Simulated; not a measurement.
# HO: settings compared

The command:

```bash
dft run input.yaml --threads 1 --pin off --max-ram 2560MiB --backend cpu --events-out ev --progress --plain --runs-dir out
```

Input:

```yaml
crystal:
  lattice:
    - [0.0, 1.903077, 1.903077]
    - [1.903077, 0.0, 1.903077]
    - [1.903077, 1.903077, 0.0]
  atoms:
    - { symbol: O, position: [0.5, 0.5, 0.5] }
    - { symbol: H, position: [0.0, 0.0, 0.0] }
  symmetry: { tolerance: 0.0003 }
kpoints:
  mp_grid: { grid: [8, 8, 8], shift: [0, 0, 0] }
magnetization:
  spin_polarized: false
scf:
  occupations: { method: fermi_dirac }
hamiltonian:
  pseudopotentials: { kind: paw }
  xc: pbe
basis:
  ecutwfc: 420
output:
  forces: true
  stress: true
  eigenvalues: true
  write_density: true
  write_potential: true
  elf: true
  volumetric_format: npy
```

Origin of the cell: a known structure type with other elements, at an estimated volume, so it need not be a known compound.

The smearing width isn't typed, so it takes its default of 0.1 eV.

Output of this run (shortened):

```
SCF iter   1: F=—  HF=-578.263941 eV  Δρ=4.41e-3  dr2=1.80e-3
SCF iter   2: F=—  HF=-578.266005 eV  Δρ=1.66e-3  dr2=1.71e-4
SCF iter   3: F=—  HF=-578.266836 eV  Δρ=7.35e-4  dr2=4.46e-5
SCF iter   4: F=—  HF=-578.266921 eV  Δρ=2.62e-4  dr2=7.31e-6
SCF iter   5: F=—  HF=-578.266920 eV  Δρ=9.06e-5  dr2=9.06e-7
SCF iter   6: F=-578.266920 eV  HF=-578.266920 eV  Δρ=2.08e-5  dr2=5.09e-8
SCF 1 converged in 6 iterations: F = -578.266920 eV  dr2 = 5.09e-8
SCF converged after 6 iterations
Free energy (F): -578.266920 eV
Harris-Foulkes:  -578.266920 eV  (|F-HF|=4.08e-8)
Internal energy: -578.197181 eV  (E = F + TS)
E sigma→0 (E₀):  -578.232050 eV
Entropy (-TS):   -0.069739 eV (-34.870 meV/atom)
Fermi energy:    1.494393 eV
--- Per-component energies (eV) ---
  E_band       = -32.643868
  E_kinetic    = 175.893629
  E_local      = -321.797218  (includes V_loc(G=0)·N_el)
  E_nonlocal   = 49.335198
  E_hartree    = 98.930369
  E_xc         = -78.584378
  E_vxc        = -100.281976  (∫ρ·V_xc dr)
  E_paw        = -156.344668  (= ΣΔE_a)
  E_vpaw       = -33.651697  (= ΣTr[D̂ρ^β])
  E_aug_tail   = 0.001670  (compensation charges beyond the density's cutoff)
  E_ewald      = -345.631782
  E_smearing   = -0.069739  (= −TS)
  Σ components = -578.266920   (vs F -578.266920, Δ=0.00e0)
--- Forces (eV/Å), atoms counted from 1 ---
  atom   1  O      0.000000    -0.000000     0.000000
  atom   2  H     -0.000000     0.000000     0.000000
  max |Σ_I F_I| component: 0.0 eV/Å
--- Stress (GPa, compression-positive) ---
      -26.364995      -0.000000      -0.000000
        0.000000     -26.364995       0.000000
        0.000000       0.000000     -26.364995
  P = ⅓ Tr σ = -26.3650 GPa (-263.650 kbar)
```

The same input was run again with these changes:

1. `scf.initial_density.chi_scale` default → 0.1; `hamiltonian.pseudopotentials` { kind: paw } → { kind: nc }
2. `hamiltonian.dispersion` default → d3bjatm; `scf.initial_density.chi_scale` default → 0.1
3. `scf.occupations.method` fermi_dirac → tetrahedron; `scf.initial_density.chi_scale` default → 0.3

```tsv
run	end	SCF iterations	P (GPa)	max force component (eV/Å)	gap on mesh (eV)	moment (μB)	ΔE(σ→0) (meV/atom)
base	converged	6	-26.36	0.000	–	–	0
1	converged	8	-12.90	0.000	–	–	–
2	converged	6	-28.42	0.000	–	–	–
3	converged	7	-26.92	0.000	–	–	-0.21
```

Energies are compared only where functional, datasets, charge and starting cell are the same.

Caveats of the base run: no moments, though an odd count or open d shells may carry them; the given cell is far from equilibrium, with atoms too close or a volume far off; the k mesh is coarse if the cell is a metal.

Run 1: the cutoff lies below the datasets' advice.
Run 3: forces and stress under tetrahedra may miss the slope of the energy.

The base run ran for 0.61 s of wall time on 1 CPU thread(s) of a shared host, from the program's own first density.
